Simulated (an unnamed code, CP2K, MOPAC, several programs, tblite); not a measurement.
CdCSb2 (ordering on zincblende) from semi-empirical methods to plane-wave DFT

CdCSb2, ordered on the zincblende lattice (I-42d) with 8 atoms a cell, relaxed with r2SCAN in the unnamed code, was computed with several methods. It is tetragonal, I-42d (No. 122); a = 6.089 Å, c = 10.245 Å in the conventional setting, 23.74 Å³ an atom. Around Cd lie 4 Sb at 2.81 Å; around Sb lie 2 C at 2.25 Å and 2 Cd at 2.81 Å; around C lie 4 Sb at 2.25 Å. Values at 0 K without nuclear motion; spin polarisation is off, and the phase may be a hypothetical one.

```
CELL_PARAMETERS angstrom
-3.04441 3.04441 5.12227
3.04441 -3.04441 5.12227
3.04441 3.04441 -5.12227
ATOMIC_POSITIONS crystal
Cd 0.00000 0.00000 0.00000
Sb 0.37500 0.45132 0.57632
Cd 0.75000 0.25000 0.50000
Sb 0.20132 0.62500 0.07632
C 0.50000 0.50000 0.00000
Sb 0.87500 0.79868 0.42368
C 0.25000 0.75000 0.50000
Sb 0.54868 0.12500 0.92368
```

Gaps and times are for a single point on this cell; volume and bulk modulus come from each method's own relaxation or energy curve at fixed shape, which is too stiff where a cell has free coordinates or axes. Times are rough, from shared hosts (Arm Neoverse N1), and each method has its own mesh and cell size. A double dagger marks a value from a curve with shape and coordinates held. PM7 (MOPAC): levels, charges or heat of formation failed a check of plausibility, so no values are given. PM7 (MOPAC), GFN1-xTB (tblite) treat a cluster of cells at its zone centre, which samples few k points: where these miss a band edge, the gap comes out too large for that reason alone. Gaps from k meshes are read at a limited set of points (mesh, symmetry points, PBE's band edges), so each method's own least gap may be somewhat smaller. xTB and the PM methods were fitted mostly to molecules, and can miss a solid's gap by electronvolts. Minimal bases can be far off for gaps. d marks a direct gap, i an indirect one (no mark: not told apart), a dash a value that wasn't computed or didn't pass its checks.

```csv
method,kind,gap (eV),own volume (Å³/atom),bulk modulus (GPa),atoms computed,processor time
GFN1-xTB (tblite),tight binding,0,22.84‡,70‡,64,–
"light PBE (260 eV, its own mesh)",light plane-wave,0.04 d,–,–,8,9.8 s
PBE/SZV (CP2K),small basis,0.34 d,24.86‡,67‡,8,–
PM7 (MOPAC),semi-empirical,–,–,–,64,–
PBE,semilocal,0.04 i,24.30,61‡,8,73 s
PBE/DZVP (CP2K),small basis,0.02 d,24.73‡,60‡,8,–
r2SCAN,semilocal,0.04 i,23.74,68‡,8,2.5 min
```

Volumes against r2SCAN's: PBE +2.4 %.

Runs without a result: GFN2-xTB (tblite) (single point).

Spin-orbit coupling is left out, which matters wherever the heavy atoms make up the band edges.
